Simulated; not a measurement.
# PtS: levels along high-symmetry lines

```
Pt S
1.0
     0.00000    2.70742    2.70742
     2.70742    0.00000    2.70742
     2.70742    2.70742    0.00000
Pt S
1 1
Cartesian
  0.0000 0.0000 0.0000
  1.3537 1.3537 1.3537
```

Atom numbers follow the list: Pt1, S2.

The cell was built from the zincblende type and relaxed in the same program, and has space group F-43m; it needn't be a known or the stable phase.

No spin–orbit coupling, which matters for the heavy atoms here.

Theory: DFT, PBE, all-electron LAPW, scalar-relativistic.

The runs use a Γ-centred 12×12×12 k mesh, Fermi–Dirac smearing of 0.03 eV, basis error target 0.5 meV/atom, no spin polarisation.

Points in fractions of the reciprocal vectors of this cell: Γ (0, 0, 0), X (-0.5, -0.5, 0), U (-0.375, -0.375, 0.25), K (-0.375, 0, 0.375), L (0, 0, 0.5), W (-0.5, -0.25, 0.25). The path joins them by straight lines in the order Γ–X–U–K–Γ–L–W–X; legs that retrace an earlier one aren't tabulated. Energies are in eV from the Fermi level.

(1) List the levels at Γ between -14 and 6.5 eV.

(2) List the levels at L between -14 and 6.5 eV.

(3) List the levels at X between -14 and 6.5 eV.

(4) What is the band gap?

Results:

(1) -6.32 (×3), -3.18 (×2), 0.94, 2.23 (×3).

(2) -6.59, -5.92 (×2), -2.94 (×2), -2.66, 0.46 (×2), 3.11.

(3) -7.24, -5.06 (×2), -3.23, -2.65, -2.60, -1.48 (×2), 5.01, 5.59.

(4) none: bands cross the Fermi level, a metal.

Run time: the run behind this (2 atoms in its input) took 35 s of wall time on one thread (processor not recorded). The program was a development build.
